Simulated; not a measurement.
# GdTe: the cost of one run

Method: DFT PBEsol+U (U = 8 eV, J = 0.7 eV on Gd f), plane waves, PAW, no spin–orbit coupling unless a run says so.

## 1. The system as given

The structure is hexagonal, space group P-6m2 (No. 187). The conventional cell has a = 4.139 Å, b = 4.139 Å, c = 4.039 Å, α = 90.00°, β = 90.00°, γ = 120.00°. Gd (site symmetry -6m2) has 6 Te at 3.13 Å as nearest neighbours. Around Te (site symmetry -6m2) lie 6 Gd at 3.13 Å.

As a file:

```cif
data_structure
_symmetry_space_group_name_H-M 'P-6m2'
_symmetry_Int_Tables_number 187
_cell_length_a 4.1386
_cell_length_b 4.1386
_cell_length_c 4.0391
_cell_angle_alpha 90.000
_cell_angle_beta 90.000
_cell_angle_gamma 120.000
_cell_volume 59.91
loop_
_atom_site_label
_atom_site_type_symbol
_atom_site_symmetry_multiplicity
_atom_site_Wyckoff_symbol
_atom_site_fract_x
_atom_site_fract_y
_atom_site_fract_z
_atom_site_occupancy
Gd1 Gd 1 a 0.00000 0.00000 0.00000 1
Te1 Te 1 f 0.66667 0.33333 0.50000 1
```

An earlier series on this cell reached its lowest free state from «ferromagnetic start, free, symmetry kept, no search», perhaps among other starts.

## 2. Total moment locked, 1.75 μB per cell

The input, input.yaml:

```yaml
crystal:
  lattice:
    - [4.13863776, 0.0, 0.0]
    - [-2.06931888, 3.58416544, 0.0]
    - [0.0, 0.0, 4.03910541]
  atoms:
    - { symbol: Gd, position: [0.0, 0.0, 0.0], spin: 1.75 }
    - { symbol: Te, position: [0.6666666667, 0.3333333333, 0.5] }
basis:
  ecutwfc: 420
  ecutrho_ratio: 4
kpoints:
  mp_grid: { grid: [5, 5, 5] }
hamiltonian:
  xc: pbesol
  hubbard: { sites: [{ site: 0, l: f, u: 8.0, j: 0.7 }] }
scf:
  occupations: { method: gaussian, width: 0.05 }
  lower_state_search: "off"
  max_iter: 150
output:
  forces: true
  stress: true
  eigenvalues: true
  populations: true
  hubbard: { sites: [{ site: 0, l: f }] }
magnetization:
  spin_polarized: true
  initial_magnetization: 1.75
  spin_locking: { lock_magnetization: hard }
```

The lock stays on to the end, so the result is a constrained state.

Launch:

```
$ dft run input.yaml --threads 2 --pin off --max-ram 3072MiB --backend cpu --events-out ev --progress --plain --runs-dir out
```

**Question.** How long does this run take on 2 threads of Arm Neoverse V2, shared host, and how much memory does it need?

About 6.9 s, with a peak of 0.37 GiB.
